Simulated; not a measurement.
This input for perovskite-structured LaCoO3 was spoiled on purpose:

```yaml
crystal:
  lattice:
    - [3.8375587548, 0.0, 0.0]
    - [0.0, 3.8375587548, 0.0]
    - [0.0, 0.0, 3.8375587548]
  atoms:
    - { symbol: La, position: [0.0, 0.0, 0.0] }
    - { symbol: Co, position: [0.5, 0.5, 0.5], spin: 4.0, spin_axis: [0.0, 0.0, 1.0] }
    - { symbol: O, position: [0.0, 0.5, 0.5] }
    - { symbol: O, position: [0.5, 0.5, 0.0] }
    - { symbol: O, position: [0.5, 0.0, 0.5] }
basis:
  ecutwfc: 420
  ecutrho_ratio: 4
kpoints:
  mp_grid: { grid: [8, 8, 8] }
hamiltonian:
  xc: pbe
scf:
  occupations: { method: gaussian, width: 0.05 }
  max_iter: 60
output:
  forces: true
  stress: true
magnetization:
  noncollinear: true
  spin_orbit: true
total_charge: -6
```

Launched as:
```sh
dft run input.yaml --threads 4 --pin off --max-ram 8192MiB --backend cpu --events-out ev --progress --plain --runs-dir out
```

What the program printed:

```
Warning: output.stress: scf.convergence.dr2_threshold = 1e-7 eV (the SCF's general default) is looser than the 5e-10 eV advised for a printed stress (1e-10 eV for each atom of the cell: 5). What an SCF threshold leaves in a stress goes as its square root, and in the free energy as the threshold itself, and one threshold admits the most on a small cell: of the crystals measured, under no hybrid fun
```

SCF trace (energy estimate counted from the last row):
```tsv
iteration	ΔE (eV)	density residual (eV)	M (μB)
1	-266.429	2.64e3	1.41e-1
2	-26.137	9.66e1	2.36e0
3	-13.175	4.87e1	9.95e-1
4	-9.133	8.24e1	1.96e0
5	-37.072	8.93e2	1.86e0
6	-15.136	9.16e1	6.22e-2
7	-7.536	5.55e1	6.33e-2
8	-3.836	4.33e1	8.84e-2
9	-1.793	8.27e0	6.74e-1
10	-0.856	5.04e0	3.38e-1
11	-0.323	2.46e0	5.25e-1
…	…	…	…
28	0.000	2.33e-10	5.02e-4
29	0.000	1.58e-9	3.83e-4
30	0.000	2.81e-10	2.35e-4
31	0.000	2.41e-10	1.11e-4
```

```
at 1 of the mixer's solves, the last at iteration 16, it left a direction of its history that read negative out of its fit and stepped the other way along it
SCF 1 converged in 31 iterations: F = -12985.896495 eV  dr2 = 2.41e-10
SCF converged after 31 iterations
Magnetization: |M| = 0.0001 μB,  M = (+0.0000, +0.0000, +0.0001) μB
Absolute magnetization: 0.0001 μB (∫|m|, with the PAW one-centre terms)
  site 0: m = ( 0.0000,  0.0000, +0.0001) μB, |m| = 0.0001 μB  (R = 1.12 Å)
  site 1: m = ( 0.0000,  0.0000, +0.0000) μB, |m| = 0.0000 μB  (R = 0.79 Å)
  site 2: m = ( 0.0000, +0.0000, +0.0000) μB, |m| = 0.0000 μB  (R = 0.79 Å)
  site 3: m = (+0.0000,  0.0000, +0.0000) μB, |m| = 0.0000 μB  (R = 0.79 Å)
  site 4: m = (+0.0000, +0.0000, +0.0000) μB, |m| = 0.0000 μB  (R = 0.79 Å)
Free energy (F): -12985.896495 eV
E sigma→0 (E₀):  -12985.893025 eV
Entropy (-TS):   -0.006941 eV (-1.388 meV/atom)
Fermi energy:    18.568519 eV
--- Forces (eV/Å), atoms counted from 1 ---
  atom   1  La     0.00000000     0.00000000     0.00000000
  atom   2  Co     0.00000000     0.00000000     0.00000000
  atom   3  O      0.00000000     0.00000000     0.00000000
  atom   4  O      0.00000000     0.00000000     0.00000000
  atom   5  O      0.00000000     0.00000000     0.00000000
--- Stress (GPa, compression-positive) ---
      -44.681168       0.000000       0.000000
        0.000000     -44.681168       0.000000
        0.000000       0.000000     -44.681124
  P = ⅓ Tr σ = -44.6812 GPa (-446.812 kbar)
```

Q: What is wrong with it?

A: A charge that the system can't hold. Against the sound input: total_charge: -6 (the cap on iterations is only a precaution).

The run converged all the same; its pressure of -45 GPa shows the fault against the sound run's. The net charge is balanced by a uniform background. It ran for 31 s on 4 threads of AMD EPYC 9R45 96-Core Processor (Zen 5) (shared host), peak memory 1.1 GiB. The run before the change (PBE with spin–orbit coupling, 420 eV, 8×8×8 mesh) gave:

| run | P (GPa) | gap on the mesh (eV) | cell moment (μB) | largest force component (eV/Å) |
| --- | --- | --- | --- | --- |
| sound | 0.0 | metal | 1.64 | 0.000 |
| spoiled | -44.7 | metal | 0.00 | 0.000 |

The two runs also differ in their start: the sound one had the moments 0.00, 1.58, 0.00, 0.00, 0.00 μB typed, and went on from the state of an earlier run.

The start was a prototype's sites filled with these elements; the Crystallography Open Database holds the compound in this structure. The ideal cubic cell shuts out tilts of the octahedra, which such structures often take.

Of that run: Compounds of this kind are often insulators, Mott or charge-transfer ones with an open 3d shell, so the metal found may come from the functional, which lacks a U or exact exchange, or from the structure. No antiparallel order was tried.
